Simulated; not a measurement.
Input

```yaml
crystal:
  lattice:
    - [0.0, 2.5035088444, 2.5035088444]
    - [2.5035088444, 0.0, 2.5035088444]
    - [2.5035088444, 2.5035088444, 0.0]
  atoms:
    - { symbol: Ni, position: [0.125, 0.125, 0.125], spin: 0.838 }
    - { symbol: Ni, position: [0.875, 0.875, 0.875], spin: 0.838 }
hamiltonian:
  xc: pbesol
  pseudopotentials:
    kind: paw
    paw:
      Ni: "pseudopotentials/Ni.paw"
basis:
  ecutwfc: 420
  fft_grid_basis: typed
kpoints:
  mp_grid: { grid: [18, 18, 18], shift: [0, 0, 0] }
magnetization:
  spin_polarized: true
scf:
  occupations: { method: fermi_dirac, width: 0.05 }
```

Output

```
Warning: the record states the generating functional pbe (its physics header spells it `PBE`), which answers neither for hamiltonian.xc's functional nor for the pbesol family's — results may be inconsistent (PPs are generated against a specific XC)
Engine: dft, aarch64-unknown-linux-gnu
Pseudopotentials: kind: paw
Pseudopotential: Ni, paw, valence charge 18, recommended cutoff 420 eV (normal) 
Functional definition: PBEsol
  exchange = pbesol_x
  correlation = pbesol_c
Crystal: 2 atoms, lattice volume = 31.382 Å³
Basis set: ecut = 420 eV, 609 PW (Γ)
Bands: 23, of which v1, the nominal top of the filled ones, is band 18 counted from 1 (17 counted from 0)
Symmetry: 48 space group operations
Space group: Fd-3m (ITA 227), of the structure as read, at distance tolerance 3.2e-5 Å
Magnetic group: BNS 227.128 (UNI 1630), of the structure as read, at distance tolerance 3.2e-5 Å
k-points: 195 of 5832
Non-local potential: Ni, projectors of the file, l = 0: 3, l = 1: 2, l = 2: 3, l = 3: 1
PAW form: soft (Blöchl's): semilocal exchange-correlation on the pseudo side does not see the compensation charge
PAW frozen core: Ni, regenerated for the run's functional, and the local potential with it (the file was generated under x = pbe(κ = 0.804, μ = 0.2195149727645171), c = pbe(β = 0.06672455060314922))
PAW one-centre angular grid: Ni, 590 points (default); XC on 64 Gauss nodes
Initial density: superposition of atomic densities (chi_scale 0.1, normalization cell)
Starting moments: Σ|m| = 1.676 μB on 2 of 2 sites
Initial wavefunctions: pseudopotential atomic-orbital guess
Functional: x = pbesol(κ = 0.804, μ = 0.12345679012345678), c = pbesol(β = 0.046)
iter 1 solved again at ethr=7.85e-4 eV; its pass at ethr=3.10e-3 eV (dr2=2.82e-1 eV) is discarded
SCF iter   1: F=—  HF=-11605.044824 eV  |F-HF|=—  |Δ(HF+E_count)|=         —  Δρ=5.32e-2 (↑2.33e-2 ↓5.32e-2)  dr2=2.87e-1  dr2_m=3.50e-1  M=1.910 μB ∫|m|=2.014 μB  β_m=0.30  ethr=7.85e-4  ⟨swp⟩=1.0  Hψ=46809  notcnv=0
Mixer restart at iter 1: flushing history
spin=Collinear: Kerker preconditioning applied to the charge; magnetization (m = ρ↑ − ρ↓) channel mixes plain (no charge-response kernel on spin).
SCF iter   2: F=—  HF=-11605.457848 eV  |F-HF|=—  |Δ(HF+E_count)|=   4.13e-1  Δρ=3.04e-2 (↑3.04e-2 ↓1.43e-2)  dr2=2.64e-1  dr2_m=8.84e-2  M=1.776 μB ∫|m|=1.899 μB  β_m=0.38  ethr=7.85e-4  ⟨swp⟩=2.5  Hψ=14496  notcnv=0
SCF iter   3: F=—  HF=-11606.274224 eV  |F-HF|=—  |Δ(HF+E_count)|=   8.16e-1  Δρ=2.16e-2 (↑2.16e-2 ↓1.09e-2)  dr2=2.72e-1  dr2_m=2.06e-2  M=1.717 μB ∫|m|=1.852 μB  β_m=0.69  ethr=7.34e-4  ⟨swp⟩=2.2  Hψ=13247  notcnv=0
SCF iter   4: F=—  HF=-11607.274503 eV  |F-HF|=—  |Δ(HF+E_count)|=    1.00e0  Δρ=2.56e-2 (↑1.27e-2 ↓2.56e-2)  dr2=3.86e-1  dr2_m=1.35e-2  M=1.559 μB ∫|m|=1.724 μB  β_m=0.79  ethr=7.34e-4  ⟨swp⟩=3.1  Hψ=15978  notcnv=0
SCF iter   5: F=—  HF=-11607.254090 eV  |F-HF|=—  |Δ(HF+E_count)|=   2.04e-2  Δρ=7.09e-3 (↑4.31e-3 ↓7.09e-3)  dr2=1.74e-2  dr2_m=8.10e-4  M=1.582 μB ∫|m|=1.754 μB  β_m=0.90  ethr=7.34e-4  ⟨swp⟩=3.0  Hψ=17372  notcnv=0  defer=3
SCF iter   6: F=—  HF=-11607.255760 eV  |F-HF|=—  |Δ(HF+E_count)|=   1.67e-3  Δρ=7.28e-4 (↑7.28e-4 ↓6.71e-4)  dr2=6.40e-4  dr2_m=3.51e-5  M=1.587 μB ∫|m|=1.763 μB  β_m=0.95  ethr=4.82e-5  ⟨swp⟩=2.1  Hψ=15834  notcnv=0  defer=8
SCF iter   7: F=—  HF=-11607.255740 eV  |F-HF|=—  |Δ(HF+E_count)|=   2.06e-5  Δρ=1.20e-3 (↑4.21e-4 ↓1.20e-3)  dr2=4.68e-4  dr2_m=5.50e-5  M=1.591 μB ∫|m|=1.767 μB  β_m=0.97  ethr=1.78e-6  ⟨swp⟩=2.0  Hψ=12198  notcnv=0  defer=8
SCF iter   8: F=—  HF=-11607.255835 eV  |F-HF|=—  |Δ(HF+E_count)|=   9.50e-5  Δρ=2.03e-4 (↑8.29e-5 ↓2.03e-4)  dr2=1.52e-5  dr2_m=1.32e-6  M=1.591 μB ∫|m|=1.768 μB  β_m=0.99  ethr=1.30e-6  ⟨swp⟩=2.0  Hψ=12527  notcnv=0  defer=8
SCF iter   9: F=—  HF=-11607.255837 eV  |F-HF|=—  |Δ(HF+E_count)|=   2.01e-6  Δρ=5.68e-5 (↑1.80e-5 ↓5.68e-5)  dr2=1.14e-6  dr2_m=1.26e-7  M=1.591 μB ∫|m|=1.768 μB  β_m=0.99  ethr=4.22e-8  ⟨swp⟩=2.0  Hψ=12813  notcnv=0  defer=8
SCF iter  10: F=—  HF=-11607.255837 eV  |F-HF|=—  |Δ(HF+E_count)|=   5.36e-8  Δρ=2.15e-5 (↑8.07e-6 ↓2.15e-5)  dr2=1.72e-7  dr2_m=1.44e-8  M=1.591 μB ∫|m|=1.768 μB  β_m=1.00  ethr=3.16e-9  ⟨swp⟩=2.4  Hψ=14029  notcnv=0  defer=8
SCF iter  11: F=—  HF=-11607.255837 eV  |F-HF|=—  |Δ(HF+E_count)|=   2.27e-8  Δρ=6.00e-7 (↑6.00e-7 ↓2.69e-7)  dr2=6.49e-11  dr2_m=2.61e-11  M=1.591 μB ∫|m|=1.768 μB  β_m=0.90  ethr=4.78e-10  ⟨swp⟩=2.1  Hψ=12050  notcnv=0  defer=8
SCF iter  12: F=-11607.255837 eV  HF=-11607.255837 eV  |F-HF|=2.47e-10  |Δ(HF+E_count)|=  6.55e-11  Δρ=9.08e-7 (↑3.45e-7 ↓9.08e-7)  dr2=3.22e-10  dr2_m=2.63e-11  M=1.591 μB ∫|m|=1.768 μB  ethr=1.00e-12  ⟨swp⟩=1.4  Hψ=26120  notcnv=0
SCF 1 converged in 12 iterations: F = -11607.255837 eV  dr2 = 3.22e-10
SCF converged after 12 iterations
Magnetization: 1.5912 μB (18.7956 up, 17.2044 down)
Absolute magnetization: 1.7690 μB (∫|ρ↑−ρ↓|, with the PAW one-centre terms)
Spin contamination: 0.0188 ħ² per cell (⟨S²⟩ above its minimum at these occupations)
Per-site moments (μB) at R_I (Å): [(0.8297730629718798, 0.8943421813628871), (0.82977306297188, 0.8943421813628871)]
Free energy (F): -11607.255837 eV
Harris-Foulkes:  -11607.255837 eV  (|F-HF|=2.47e-10)
Internal energy: -11607.228913 eV  (E = F + TS)
E sigma→0 (E₀):  -11607.242375 eV
Entropy (-TS):   -0.026924 eV (-13.462 meV/atom)
Fermi energy:    11.130082 eV
--- Per-component energies (eV) ---
  E_band       = -821.173031
  E_kinetic    = 564.233210
  E_local      = -8747.906535  (includes V_loc(G=0)·N_el)
  E_nonlocal   = 1279.026406
  E_hartree    = 3676.252466
  E_xc         = -165.596252
  E_vxc        = -214.195100  (∫ρ·V_xc dr)
  E_paw        = -3194.273375  (= ΣΔE_a)
  E_vpaw       = -1054.839093  (= ΣTr[D̂ρ^β])
  E_aug_tail   = 0.000968  (compensation charges beyond the density's cutoff)
  E_ewald      = -5019.360378
  E_core_change = 0.394578  (= ΣΔE_core)
  E_smearing   = -0.026924  (= −TS)
  E_closure    = 0.000000  (closes the sum)
  Σ components = -11607.255837   (vs F -11607.255837, Δ=0.00e0)
```

The run behind this (2 atoms in its input) needed 11 s on 2 threads of Arm Neoverse V1. The host was shared with other jobs. The program was a development build.
